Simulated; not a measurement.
This Si structure is the end of a relaxation. The cell was found from a structure generator's guess, not taken from experiment.

Computed with DFT PBE, scalar-relativistic, plane waves, PAW. Cutoff 420 eV, Γ-centred mesh, Gaussian smearing, no spin polarisation.

```
CELL_PARAMETERS angstrom
1.92961 1.11406 12.67987
-1.92961 1.11406 12.67987
0.00000 -2.22812 12.67987
ATOMIC_POSITIONS crystal
Si 0.82293 0.82293 0.82293
Si 0.23928 0.23928 0.23928
Si 0.65618 0.65618 0.65618
Si 0.40648 0.40648 0.40648
Si 0.59352 0.59352 0.59352
Si 0.34382 0.34382 0.34382
Si 0.76072 0.76072 0.76072
Si 0.17707 0.17707 0.17707
```

Energies count from the standard state of Si at the same level.

Task: What space group does it have?

Result: R-3m (No. 166). Conventional cell: a = 3.859 Å, c = 38.040 Å. Around Si on its first site lie 4 Si at 2.36–2.37 Å; Si on its second site has 4 Si at 2.37 Å; around Si on its third site lie 4 Si at 2.37–2.38 Å; Si on its fourth site is surrounded by 4 Si at 2.37–2.38 Å.

Task: How far does it lie from the standard state of Si?

Result: +0.004 eV/atom. It is level with the standard state within the noise.

Task: Is it a metal?

Result: No, the gap on the 12×12×12 mesh is 0.56 eV.

Task: From what recipe could a structure generator have reached it?

Result: One such recipe: 4-connected net of one element (R-3m, No. 166). Other recipes can lead to the same cell.

The last run used a 12×12×12 mesh for its 8-atom cell and Gaussian smearing of 0.02 eV. Kohn–Sham gaps at this level usually fall short of measured ones. Symmetry constrained the relaxation, so the result can be a saddle point.

Wall-clock times with 8 atoms in the input, where recorded: PBE single point, 2.5 s; PBE cell relaxation (2 runs), 9.2 to 44 s each. They ran on one thread of AMD EPYC 9R45 (Zen 5). Launch command: `dft run input.yaml --threads 1 --pin off --max-ram 2560MiB --backend cpu --events-out ev --progress --plain --runs-dir out`. Each time covers all that its run computed. The hosts were shared, and the program was a development build.
